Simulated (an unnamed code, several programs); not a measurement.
Fluorite SrBr2, relaxed with PBE in the unnamed code (plane waves, PAW): the symmetry is Fm-3m (No. 225, cubic); conventional cell a = 7.448 Å, 34.43 Å³ an atom. Around Sr lie 8 Br at 3.23 Å; around Br lie 4 Sr at 3.23 Å. The cell was then scaled with its shape and fractional coordinates held. Values at 0 K without nuclear motion; spin polarisation is off, and the phase may be a hypothetical one.

```tsv
V (Å³/atom)	E (meV/atom)
32.367	12.70
34.433	0.00
35.466	2.26
36.499	9.11
```

(1) Pass a cubic E = c₀ + c₁u + c₂u² + c₃u³, with u = V − 34.691 Å³, through these points.

(2) Where is the minimum, and what bulk modulus follows?

(3) Predict the energy and the pressure at the withheld volume, 33.400 Å³.

## Answers

(1) c₀ = 0.09, c₁ = +0.980, c₂ = 2.454, c₃ = -0.1304 (meV and Å³).

(2) dE/du = 0 at u = -0.197, so V₀ = 34.49 Å³. B = V₀ d²E/dV² = 34.49 × (2c₂ + 6c₃u) = 34.49 × 5.062 = 175 meV/Å³, and 1 meV/Å³ is 0.16022 GPa: 28 GPa. A third-order Birch-Murnaghan fit to all five points gives 34.49 Å³ and 28 GPa.

(3) With u = -1.291: E ≈ 3.20 meV and P = −dE/dV ≈ +0.96 GPa. The run gives 3.15 meV and, from its stress, +0.96 GPa.

Run times: 5 of the runs behind this (PBE single point; inputs of 3 atoms) needed 0.49 to 0.5 s of wall time each (median 0.49 s), on 2 threads of Intel Xeon 6975P-C (Granite Rapids). The hosts were shared, so the times are rough. The unnamed code was a development build.
